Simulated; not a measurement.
input.yaml

```yaml
crystal:
  lattice:
    - [-2.1705459452, 1.7857691624, 1.5903412407]
    - [1.7857691624, -2.1705459452, 1.5903412407]
    - [4.00149699, 4.00149699, -2.2950606232]
  atoms:
    - { symbol: Mg, position: [0.9585020798, 0.0414979202, 1.0] }
    - { symbol: Mg, position: [0.7914979202, 0.2085020798, 0.5] }
hamiltonian:
  xc: pbesol
  pseudopotentials:
    kind: paw
    paw:
      Mg: "pseudopotentials/Mg.paw"
basis:
  ecutwfc: 420
  fft_grid_basis: typed
kpoints:
  mp_grid: { grid: [14, 14, 7], shift: [0, 0, 0] }
magnetization:
  spin_polarized: false
scf:
  occupations: { method: fermi_dirac, width: 0.1 }
  lower_state_search: "off"
output:
  stress: true
  write_density: true
  write_potential: true
  elf: true
  volumetric_format: npy
```

Output

```
Warning: the record states the generating functional pbe (its physics header spells it `PBE`), which answers neither for hamiltonian.xc's functional nor for the pbesol family's — results may be inconsistent (PPs are generated against a specific XC)
Engine: dft, aarch64-unknown-linux-gnu
Pseudopotentials: kind: paw
Pseudopotential: Mg, paw, valence charge 10, recommended cutoff 420 eV (normal) 
Functional definition: PBEsol
  exchange = pbesol_x
  correlation = pbesol_c
Crystal: 2 atoms, lattice volume = 46.860 Å³
Basis set: ecut = 420 eV, 941 PW (Γ)
Bands: 14, of which v1, the nominal top of the filled ones, is band 10 counted from 1 (9 counted from 0)
Symmetry: 4 space group operations
Space group: C2/c (ITA 15), of the structure as read, at distance tolerance 3.6e-5 Å
k-points: 372 of 1372
Non-local potential: Mg, projectors of the file, l = 0: 3, l = 1: 2, l = 2: 1
PAW form: soft (Blöchl's): semilocal exchange-correlation on the pseudo side does not see the compensation charge
PAW frozen core: Mg, regenerated for the run's functional, and the local potential with it (the file was generated under x = pbe(κ = 0.804, μ = 0.2195149727645171), c = pbe(β = 0.06672455060314922))
PAW one-centre angular grid: Mg, 110 points (default); XC on 64 Gauss nodes
Initial density: superposition of atomic densities (neutral atoms: chi_scale 0, normalization atom), corrected by the library's trained network
Initial wavefunctions: pseudopotential atomic-orbital guess
Functional: x = pbesol(κ = 0.804, μ = 0.12345679012345678), c = pbesol(β = 0.046)
SCF iter   1: F=—  HF=-3824.110357 eV  |F-HF|=—  |Δ(HF+E_count)|=         —  Δρ=1.84e-3  dr2=7.42e-4  ethr=1.77e-3  ⟨swp⟩=5.0  Hψ=26027  notcnv=0
SCF iter   2: F=—  HF=-3824.109170 eV  |F-HF|=—  |Δ(HF+E_count)|=   1.19e-3  Δρ=8.63e-4  dr2=2.07e-4  ethr=3.71e-6  ⟨swp⟩=2.2  Hψ=11747  notcnv=0
SCF iter   3: F=—  HF=-3824.109087 eV  |F-HF|=—  |Δ(HF+E_count)|=   8.23e-5  Δρ=1.38e-4  dr2=6.68e-6  ethr=1.03e-6  ⟨swp⟩=2.0  Hψ=8776  notcnv=0
SCF iter   4: F=—  HF=-3824.109087 eV  |F-HF|=—  |Δ(HF+E_count)|=   2.59e-7  Δρ=7.11e-5  dr2=9.05e-7  ethr=3.34e-8  ⟨swp⟩=2.0  Hψ=8774  notcnv=0
SCF iter   5: F=—  HF=-3824.109086 eV  |F-HF|=—  |Δ(HF+E_count)|=   9.69e-7  Δρ=2.34e-5  dr2=9.73e-8  ethr=4.52e-9  ⟨swp⟩=2.0  Hψ=8413  notcnv=0
SCF iter   6: F=-3824.109086 eV  HF=-3824.109086 eV  |F-HF|=1.31e-9  |Δ(HF+E_count)|=   1.13e-7  Δρ=1.95e-6  dr2=7.25e-10  ethr=4.87e-10  ⟨swp⟩=7.0  Hψ=29044  notcnv=0
SCF 1 converged in 6 iterations: F = -3824.109086 eV  dr2 = 7.25e-10
SCF converged after 6 iterations
Free energy (F): -3824.109086 eV
Harris-Foulkes:  -3824.109086 eV  (|F-HF|=1.31e-9)
Internal energy: -3824.083156 eV  (E = F + TS)
E sigma→0 (E₀):  -3824.096121 eV
Entropy (-TS):   -0.025930 eV (-12.965 meV/atom)
Fermi energy:    5.456767 eV
--- Per-component energies (eV) ---
  E_band       = -716.159752
  E_kinetic    = 149.422383
  E_local      = -3257.010418  (includes V_loc(G=0)·N_el)
  E_nonlocal   = 192.738374
  E_hartree    = 1162.735660
  E_xc         = -56.022199
  E_vxc        = -72.623924  (∫ρ·V_xc dr)
  E_paw        = -562.731502  (= ΣΔE_a)
  E_vpaw       = -54.158946  (= ΣTr[D̂ρ^β])
  E_aug_tail   = -0.000006  (compensation charges beyond the density's cutoff)
  E_ewald      = -1453.333173
  E_core_change = 0.117725  (= ΣΔE_core)
  E_smearing   = -0.025930  (= −TS)
  E_closure    = -0.000000  (closes the sum)
  Σ components = -3824.109086   (vs F -3824.109086, Δ=0.00e0)
--- Stress (GPa, compression-positive) ---
       -1.221277       0.401292       0.074943
        0.401292      -1.221277       0.074943
        0.074943       0.074943      -1.598268
  P = ⅓ Tr σ = -1.3469 GPa (-13.469 kbar)
--- Band table (eV; the first three rows and the last of 372) ---
  k-point 0: bands = ["-70.2415", "-70.2387", "-37.1984", "-37.1725", "-37.1723", "-37.1676", "-37.1674", "-37.1671", "-1.4005", "3.8441", "4.2890", "16.1450", "16.1682", "16.1931"]
  k-point 1: bands = ["-70.2414", "-70.2388", "-37.1969", "-37.1723", "-37.1720", "-37.1687", "-37.1679", "-37.1676", "-1.2859", "2.6285", "5.7026", "16.1492", "16.2373", "16.2601"]
  k-point 2: bands = ["-70.2410", "-70.2392", "-37.1925", "-37.1730", "-37.1716", "-37.1713", "-37.1686", "-37.1683", "-0.9431", "1.4189", "7.5055", "13.9417", "16.5004", "16.5043"]
  k-point 371: bands = ["-70.2386", "-70.2384", "-37.1965", "-37.1952", "-37.1767", "-37.1760", "-37.1747", "-37.1743", "4.1951", "4.2001", "5.1680", "5.1821", "12.9553", "12.9944"]
```

The PBEsol equation of state behind this (2 atoms in its input) needed 6.9 s of wall time on 2 threads (processor not recorded). The program was a development build.
